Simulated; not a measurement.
This input for CdCl2-type PbSe2 was spoiled on purpose:

```yaml
crystal:
  lattice:
    - [2.052551713997, 1.185041284602, 5.6842763185]
    - [-2.052551713997, 1.185041284602, 5.6842763185]
    - [0.0, -2.370082569204, 5.6842763185]
  atoms:
    - { symbol: Pb, position: [0.0, 0.0, 0.0] }
    - { symbol: Se, position: [0.2316299916, 0.2316299916, 0.2316299916] }
    - { symbol: Se, position: [0.7683700084, 0.7683700084, 0.7683700084] }
basis:
  ecutwfc: 420
  ecutrho_ratio: 4
kpoints:
  mp_grid: { grid: [10, 10, 10] }
  KSPACING: 400
hamiltonian:
  xc: pbe
scf:
  occupations: { method: gaussian, width: 0.05 }
  max_iter: 80
output:
  forces: true
  stress: true
```

Launched as:
```sh
dft run input.yaml --threads 2 --pin off --max-ram 2662MiB --backend cpu --events-out ev --progress --plain --runs-dir out
```

Task: What is wrong with it?

Result: A keyword of another program. Against the sound input: kpoints.KSPACING: 400 (the cap on iterations is only a precaution).

What the program printed:

```
Error: YAML parse error: error: line 15 column 3: unknown field `KSPACING`, expected one of mp_grid, list, band_path, initial_grid, further_shifts
  --> <input>:15:3
   |
```

The input was refused before any iteration. Run time: 0.02 s on 2 threads of Arm Neoverse V2, with other jobs on the host, peak memory 0.021 GiB. The run before the change (PBE, 420 eV, 10×10×10 mesh) gave:

| run | P (GPa) | gap on the mesh (eV) | cell moment (μB) | largest force component (eV/Å) |
| --- | --- | --- | --- | --- |
| sound | 0.0 | metal | – | 0.001 |

The cell came from substitution into a structure type; whether the compound takes it is for experiment to say.
